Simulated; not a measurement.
# LiGaO₂ (ordering on rocksalt) under strain

LiGaO₂, ordered on the rocksalt lattice (R-3m) with 4 atoms a cell, relaxed with r2SCAN. Space group R-3m (No. 166), trigonal; a = 2.908 Å, c = 14.407 Å in the conventional setting, 8.79 Å³ an atom. Li is surrounded by 6 O at 2.14 Å; Ga is surrounded by 6 O at 2.00 Å; O is surrounded by 3 Ga at 2.00 Å and 3 Li at 2.14 Å.

The axes x, y and z are those of this cell:
```xyz
4
Lattice="1.4538 0.8394 4.8024 -1.4538 0.8394 4.8024 0.0000 -1.6788 4.8024" Properties=species:S:1:pos:R:3 pbc="T T T"
Li    1.4538    0.8394    4.8024
Ga    0.0000    0.0000    7.2036
O     0.0000    0.0000    3.4791
O     0.0000    0.0000   10.9280
```

Unstrained: The PBE gap is indirect, 4.165 eV (Γ–S₀ (0.50 of the way from Γ) to Γ), below the direct gap of 4.359 eV at Γ. r2SCAN gives an indirect gap of 4.883 eV, from Γ–S₀ (0.50 of the way from Γ) to Γ; the least direct gap is 5.080 eV at Γ. With HSE06 the valence top lies at Γ–S₀ (0.50 of the way from Γ) and the conduction bottom at Γ, 5.930 eV higher; the smallest vertical gap, at Γ, is 6.123 eV. Meshes: PBE 10×10×10, r2SCAN 10×10×10, HSE06 8×8×8. Strains are changes of length per length. After each strain the atoms were relaxed again with r2SCAN within the symmetry that the strain leaves, so tilts or polar shifts that break it weren't tested; points keep the names that they have in the unstrained zone. No spin polarisation and no zero-point or thermal motion; the cell was built from a prototype and may be hypothetical.

Changes of the least gap in eV (an overlap counts as a negative gap):
```
                  strain  volume change (%)  space group     PBE  r2SCAN   HSE06  energy rise, r2SCAN (meV/atom)
uniaxial +4.98 % along x               +5.0         C2/m  -0.610  -0.641  -0.658                            21.9
```

Uniaxial +4.98 % along x, other directions held. HSE06: the gap goes from 5.930 to 5.272 eV (-0.658 eV); the edges go from Γ–S₀ (0.50) → Γ to (0.161, -1/6, -0.005) → Γ. Stress change with r2SCAN, compression positive: xx -15.12, yy -4.79, zz -1.68, yz +1.44 GPa.

Where an edge lies off the special points, it is a point of the mesh or the k point where a search put PBE's edge or least direct gap, reused for the other functionals, whose own edges may lie a little apart.

Coordinates of k points refer to the reciprocal vectors of the primitive cell of the runs.

Wall time of the runs with 4 atoms in the input: PBE single point (2 runs), 2.4 to 3.8 s each; r2SCAN single point (2 runs), 5.3 to 8.2 s each; HSE06 single point (2 runs), 3.2 to 3.4 min each. They ran on 2 to 4 threads of Arm Neoverse V1 (where recorded). The times give a sense of scale, and aren't a controlled comparison. Some hosts were shared, and the program was a development build.
